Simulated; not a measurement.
A crystal relaxed with r2SCAN in a PAW code has space group R3m:H (No. 160) and a = 3.555 Å, c = 17.436 Å.

```tsv
atom	site	x	y	z
As	3a	0.6667	0.3333	0.3320
Sb	3a	0.3333	0.6667	0.1674
Xx	3a	0.3333	0.6667	0.0367
Xx	3a	0.6667	0.3333	0.2139
```

With r2SCAN the valence top lies at Γ and the conduction bottom at k = (0.180, -0.411, -0.411), 0.84 eV higher; the smallest vertical gap, at Γ, is 1.58 eV. HSE06 gives an indirect gap of 1.26 eV, from Γ to k = (0.180, -0.411, -0.411); the least direct gap is 2.14 eV at Γ. Meshes: r2SCAN 8×8×8, HSE06 6×6×6.

Problem. Which element is Xx?
A. Ga
B. B
C. Tl
D. In

Solution. B. Xx is B: B₂SbAs, ordered on the zincblende lattice (R3m) with 4 atoms a cell. As is surrounded by 4 B at 2.06–2.16 Å; Sb is surrounded by 4 B at 2.21–2.28 Å; B is surrounded by 3 As at 2.16 Å and 1 Sb at 2.28 Å; B is surrounded by 1 As at 2.06 Å and 3 Sb at 2.21 Å.

The calculation is spin-unpolarised, and the structure need not be a phase that has been made.

Spin-orbit coupling is left out, which matters wherever the heavy atoms make up the band edges.

Where an edge lies off the special points, it is a point of the mesh or the k point where a search put PBE's edge or least direct gap, reused for the other functionals, whose own edges may lie a little apart.

Coordinates of k points refer to the reciprocal vectors of the primitive cell of the runs.

Timing: 6 timed runs behind this (inputs of 4 atoms) needed 8.4 s to 4.1 min of wall time each (median 39 s), on 2 threads of Arm Neoverse V2. Of these: PBE band structure, 8.4 s; r2SCAN single point, 14 s; PBE relaxation, 28 s; r2SCAN relaxation, 51 s; HSE06 single point, 4 min. The times give a sense of scale, and aren't a controlled comparison. The hosts were shared, so the times are rough. The program was a development build.
